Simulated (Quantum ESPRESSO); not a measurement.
GdO in Quantum ESPRESSO: the effect of functional

The system is GdO.

```xyz
4
Lattice="3.1133 0.0000 0.0000 -3.1133 5.3924 0.0000 0.0000 0.0000 3.0384" Properties=species:S:1:pos:R:3 pbc="T T T"
Gd    0.0000    0.0000    0.0000
O     1.5566    0.8987    1.5192
Gd   -1.5566    2.6962    0.0000
O     0.0000    3.5949    1.5192
```

The cell comes from a database or a generator and needn't be the stable form of this composition.

Alike in all runs:

```yaml
Program: Quantum ESPRESSO 7.5
Task: single point
Potentials_or_basis: SSSP 1.3 efficiency PBE
Cutoff: 748 eV
Density_cutoff: 5987 eV
k_mesh: 5 × 5 × 4
Occupations: gaussian, width 0.05 eV
Spin: collinear spin, antiferromagnetic start
Starting_moments: "[7.0, 0.0, -7.0, -0.0] μB"
Hubbard_terms: Gd f U = 7 eV
```

```csv
functional,pressure (GPa),largest force (eV/Å)
LDA,24.0,0.02
PBEsol,?,?
revPBE,41.3,0.07
RPBE,42.5,0.07
PW91,37.5,0.05
```

Question: What does the run with functional PBEsol give?

Answer: Pressure 29.7 GPa; largest force 0.03 eV/Å.

Caveats: all runs use coarse meshes; the potentials were made for another functional, which shifts forces and pressure; the pressure on the cell as given is tens of GPa (some runs).

Runs at the PBE level aren't shown here.

Wall time of the runs with 4 atoms in the input: LDA+U single point, 75 s; PBEsol+U single point, 86 s; RPBE+U single point, 89 s; PW91+U single point, 90 s; revPBE+U single point, 1.7 min. They ran on 2 MPI ranks of Arm Neoverse V2. Each time covers all that its run computed. The hosts were shared, so the times are rough.
